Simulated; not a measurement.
An input:

```yaml
crystal:
  lattice:
    - [0.0, 1.9125401025, 1.9125401025]
    - [1.9125401025, 0.0, 1.9125401025]
    - [1.9125401025, 1.9125401025, 0.0]
  atoms:
    - { symbol: Os, position: [0.0, 0.0, 0.0] }
hamiltonian:
  xc: pbe
  pseudopotentials:
    kind: paw
    paw:
      Os: "pseudopotentials/Os.paw"
basis:
  ecutwfc: 420
  fft_grid_basis: typed
kpoints:
  mp_grid: { grid: [14, 14, 14], shift: [0, 0, 0] }
magnetization:
  spin_polarized: false
scf:
  occupations: { method: fermi_dirac, width: 0.1 }
relax:
  max_steps: 60
  f_tol: 0.01
  cell: {}
```

Output

```
Engine: dft, x86_64-unknown-linux-gnu
Pseudopotentials: kind: paw
Pseudopotential: Os, paw, valence charge 16, recommended cutoff 420 eV (normal) 
Functional definition: PBE
  parameter kappa = 0.804
  parameter beta = 0.06672455060314922
  exchange = pbe_x(kappa = kappa, mu = beta*pi^2/3)
  correlation = pbe_c(beta = beta)
Crystal: 1 atoms, lattice volume = 13.991 Å³
Basis set: ecut = 420 eV, 283 PW (Γ), exchange–correlation on 40×40×40 points (8 copies of the dense FFT grid, shifted against one another)
Bands: 12, of which v1, the nominal top of the filled ones, is band 8 counted from 1 (7 counted from 0)
Symmetry: 48 space group operations
Space group: Fm-3m (ITA 225), of the structure as read, at distance tolerance 2.4e-5 Å
k-points: 104 of 2744
Non-local potential: Os, projectors of the file, l = 0: 3, l = 1: 2, l = 2: 2, l = 3: 1
PAW form: soft (Blöchl's): semilocal exchange-correlation on the pseudo side does not see the compensation charge
PAW one-centre angular grid: Os, 590 points (default); XC on 64 Gauss nodes
Initial density: superposition of atomic densities (neutral atoms: chi_scale 0, normalization atom), corrected by the library's trained network
Initial wavefunctions: pseudopotential atomic-orbital guess
Functional: x = pbe(κ = 0.804, μ = 0.2195149727645171), c = pbe(β = 0.06672455060314922)
SCF iter   1: F=—  HF=-11384.407050 eV  |F-HF|=—  |Δ(HF+E_count)|=         —  Δρ=5.93e-3  dr2=9.41e-4  ethr=1.77e-3  ⟨swp⟩=5.0  Hψ=6278  notcnv=0
SCF iter   2: F=—  HF=-11384.407075 eV  |F-HF|=—  |Δ(HF+E_count)|=   2.52e-5  Δρ=2.92e-3  dr2=2.03e-4  ethr=5.88e-6  ⟨swp⟩=1.9  Hψ=2300  notcnv=0
SCF iter   3: F=—  HF=-11384.407344 eV  |F-HF|=—  |Δ(HF+E_count)|=   2.69e-4  Δρ=5.93e-4  dr2=2.98e-5  ethr=1.27e-6  ⟨swp⟩=2.0  Hψ=1692  notcnv=0
SCF iter   4: F=—  HF=-11384.407336 eV  |F-HF|=—  |Δ(HF+E_count)|=   8.49e-6  Δρ=1.03e-4  dr2=9.61e-7  ethr=1.86e-7  ⟨swp⟩=2.5  Hψ=1848  notcnv=0
iter 5 did not close the SCF: its close was put off for the readings that it lacked (scf_convergence_deferred on its scf_iter line)
SCF iter   5: F=-11384.407336 eV  HF=-11384.407336 eV  |F-HF|=7.38e-9  |Δ(HF+E_count)|=   8.41e-8  Δρ=1.32e-5  dr2=1.48e-8  ethr=6.01e-9  ⟨swp⟩=2.2  Hψ=1845  notcnv=0
SCF iter   6: F=-11384.407336 eV  HF=-11384.407336 eV  |F-HF|=6.75e-10  |Δ(HF+E_count)|=   1.68e-9  Δρ=2.92e-6  dr2=9.96e-10  ethr=9.26e-11  ⟨swp⟩=2.0  Hψ=3822  notcnv=0
SCF 1 converged in 6 iterations: F = -11384.407336 eV  dr2 = 9.96e-10
relax step   1: F+E_penalty+E_count = -11384.40733586 eV  Δ(F+E_penalty+E_count) = +0.000e0 eV  max|allowed force component| = 0.000e0 eV/Å  Δτ_max = 0.0000 Å  P = +10.416 GPa  Ω = 13.991 Å³  (6 SCF iters, dr2 threshold 1.00e-7 eV, accepted)
...
SCF iter   2: F=-11384.418475 eV  HF=-11384.418475 eV  |F-HF|=6.57e-8  |Δ(HF+E_count)|=   5.62e-7  Δρ=4.44e-5  dr2=8.97e-8  ethr=6.25e-10  ⟨swp⟩=2.4  Hψ=4185  notcnv=0
SCF 4 converged in 2 iterations: F = -11384.418475 eV  dr2 = 8.97e-8
relax step   4: F+E_penalty+E_count = -11384.41847528 eV  Δ(F+E_penalty+E_count) = -1.126e-4 eV  max|allowed force component| = 0.000e0 eV/Å  Δτ_max = 0.0000 Å  P = -0.007 GPa  Ω = 14.349 Å³  energy of the carried Pulay correction = -2.030e-4 eV  (2 SCF iters, dr2 threshold 1.00e-7 eV, accepted)
Initial wavefunctions: pseudopotential atomic-orbital guess (no wavefunctions were taken with the density)
iter 1 solved again at ethr=1.09e-7 eV; its pass at ethr=3.10e-3 eV (dr2=1.74e-5 eV) is discarded
SCF iter   1: F=—  HF=-11384.418616 eV  |F-HF|=—  |Δ(HF+E_count)|=         —  Δρ=4.22e-4  dr2=6.85e-7  ethr=1.09e-7  ⟨swp⟩=3.0  Hψ=9543  notcnv=0
SCF iter   2: F=—  HF=-11384.418644 eV  |F-HF|=—  |Δ(HF+E_count)|=   2.81e-5  Δρ=2.11e-4  dr2=1.69e-7  ethr=4.28e-9  ⟨swp⟩=1.1  Hψ=1271  notcnv=0
SCF iter   3: F=—  HF=-11384.418654 eV  |F-HF|=—  |Δ(HF+E_count)|=   9.60e-6  Δρ=5.93e-6  dr2=4.46e-9  ethr=1.06e-9  ⟨swp⟩=1.0  Hψ=1248  notcnv=0
SCF iter   4: F=—  HF=-11384.418654 eV  |F-HF|=—  |Δ(HF+E_count)|=  9.66e-10  Δρ=6.95e-7  dr2=1.73e-11  ethr=2.78e-11  ⟨swp⟩=2.1  Hψ=1884  notcnv=0
SCF iter   5: F=-11384.418654 eV  HF=-11384.418654 eV  |F-HF|=1.09e-11  |Δ(HF+E_count)|=  9.09e-12  Δρ=1.33e-7  dr2=6.90e-13  ethr=1.00e-12  ⟨swp⟩=4.7  Hψ=4358  notcnv=0
SCF 5 converged in 5 iterations: F = -11384.418654 eV  dr2 = 6.90e-13
relax step   5: F+E_penalty+E_count = -11384.41865354 eV  Δ(F+E_penalty+E_count) = -1.783e-4 eV  max|allowed force component| = 0.000e0 eV/Å  Δτ_max = 0.0000 Å  P = -0.029 GPa  Ω = 14.349 Å³  stress off target by 2.93e-2 GPa  SCF on the basis re-selected at this cell (its energy is not comparable with the rows above)  (5 SCF iters)
basis re-selected at this cell: Δ(F+E_penalty+E_count) = -1.783e-4 eV, ΔP = -0.022 GPa vs the last step (what re-selecting the basis moved, of the pressure what is left beyond the Pulay correction that the steps carried, after the strain that the cell walked since its last selection, with what the two solves' SCF thresholds leave and, on support functions, any second-order correction that the steps lacked; it is no measure of the basis error at this ecutwfc). This SCF's stress stands 2.93e-2 GPa from its target on what of the cell is left free (relax.cell.stress_tol is 5.00e-2 GPa) and its largest allowed force component is 0.00e0 eV/Å (relax.f_tol is 1.00e-2 eV/Å): within both
SCF converged after 5 iterations
Free energy (F): -11384.418654 eV
Harris-Foulkes:  -11384.418654 eV  (|F-HF|=1.09e-11)
Internal energy: -11384.385881 eV  (E = F + TS)
E sigma→0 (E₀):  -11384.402267 eV
Entropy (-TS):   -0.032772 eV (-32.772 meV/atom)
Fermi energy:    25.087403 eV
--- Per-component energies (eV) ---
  E_band       = -75.690704
  E_kinetic    = 561.519673
  E_local      = -807.776029  (includes V_loc(G=0)·N_el)
  E_nonlocal   = -2.004341
  E_hartree    = 332.919723
  E_xc         = -266.597709
  E_vxc        = -283.915524  (∫ρ·V_xc dr)
  E_paw        = -9011.703082  (= ΣΔE_a)
  E_vpaw       = -209.353828  (= ΣTr[D̂ρ^β])
  E_aug_tail   = -0.000088  (compensation charges beyond the density's cutoff)
  E_ewald      = -2190.744030
  E_smearing   = -0.032772  (= −TS)
  E_closure    = 0.000000  (closes the sum)
  Σ components = -11384.418654   (vs F -11384.418654, Δ=0.00e0)
--- Forces (eV/Å), atoms counted from 1 ---
  atom   1  Os    -0.00000000     0.00000000     0.00000000
  max |Σ_I F_I| component: 1.59e-32 eV/Å
--- Stress (GPa, compression-positive) ---
       -0.029259      -0.000000      -0.000000
       -0.000000      -0.029259      -0.000000
       -0.000000      -0.000000      -0.029259
  P = ⅓ Tr σ = -0.0293 GPa (-0.293 kbar)
--- Relaxed structure (4 steps of the walk, 3 accepted, 1 SCFs on fresh bases) ---
  F+E_penalty+E_count = -11384.41865354 eV   max|allowed force component| = 0.000e0 eV/Å   (the final SCF, on the basis selected at the relaxed cell)
  cell:  # Å, volume = 14.3493 Å³
    - [4.044451542761831e-34, 1.9287076912834322, 1.9287076912834322]
    - [1.9287076912834322, 3.0253771528808007e-34, 1.9287076912834322]
    - [1.9287076912834322, 1.9287076912834322, 2.6654817311112625e-54]
  atoms:
    - { symbol: Os, position: [0.0, 0.0, 0.0] }
```

Launched by

```sh
dft run input.yaml --threads 1 --pin off --max-ram 3584MiB --backend cpu --events-out ev --progress --plain --runs-dir out
```

On 1 thread of Intel(R) Xeon(R) Platinum 8259CL CPU @ 2.50GHz (Skylake/Cascade Lake) (shared host) this took about 7.3 s of wall time and 6.6 s of CPU time.
